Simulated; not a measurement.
**How settings move the G0W0 gap of CsH (rocksalt)**

CsH in the rocksalt structure, relaxed with r2SCAN; one-shot G0W0 without spin-orbit coupling. Spin-unpolarised throughout; all numbers are computed.

```
CELL_PARAMETERS angstrom
0.00000 3.18927 3.18927
3.18927 0.00000 3.18927
3.18927 3.18927 0.00000
ATOMIC_POSITIONS crystal
Cs 0.00000 0.00000 0.00000
H 0.50000 0.50000 0.50000
```

Gaps are read over the mesh points alone. G0W0 here is at a finite number of bands, screening cutoff and k mesh, not at the basis limit.

| start | potentials | frequency model | mesh | empty bands | screening cutoff (eV) | Kohn-Sham gap (eV) | G0W0 gap (eV) | rough cost |
| --- | --- | --- | --- | --- | --- | --- | --- | --- |
| PBE | PAW | contour deformation | 4×4×4 | 105 | 80 | 2.33 | 4.09 | 24 core-seconds |
| PBE | PAW | contour deformation | 4×4×4 | 244 | 140 | 2.33 | 4.19 | 100 core-seconds |
| PBE | PAW | contour deformation | 4×4×4 | 448 | 210 | 2.33 | 4.23 | 8 core-minutes |
| PBE | PAW | contour deformation | 6×6×6 | 105 | 80 | 2.33 | 4.12 | 2.4 core-minutes |
| PBE | PAW | Godby-Needs pole | 4×4×4 | 244 | 140 | 2.33 | 4.32 | 120 core-seconds |
| PBE | norm-conserving | contour deformation | 4×4×4 | 244 | 140 | 2.33 | 4.18 | 3 core-minutes |
| LDA | PAW | contour deformation | 4×4×4 | 244 | 140 | 1.95 | 4.00 | 100 core-seconds |
| r2SCAN | PAW | contour deformation | 4×4×4 | 244 | 140 | 2.68 | 4.49 | 2.2 core-minutes |

G0W0 moves the gap on the mesh from 2.33 eV (PBE) to 4.23 eV (direct at L). Renormalisation factors Z lie between 0.72 and 0.82.

Raising bands and cutoff together moves the gap by +0.10 eV (80 to 140 eV), then +0.04 eV (140 to 210 eV); the last step is still large, so the basis limit isn't reached. A 6×6×6 mesh in place of 4×4×4 changes the opening over PBE by +0.02 eV (the gap on the mesh by +0.03 eV). The Godby-Needs plasmon pole differs from contour deformation by +0.13 eV. Norm-conserving potentials (wave cutoff 980 eV against 420 eV) shift the quasiparticle gap by -0.01 eV and the PBE gap by 0.00 eV. Starting from LDA (1.95 eV against PBE's 2.33 eV) gives 4.00 eV, -0.19 eV from G0W0@PBE at the same screening cutoff. Starting from r2SCAN (2.68 eV against PBE's 2.33 eV) gives 4.49 eV, +0.30 eV from G0W0@PBE at the same screening cutoff. r2SCAN runs take a wave cutoff of 500 eV.
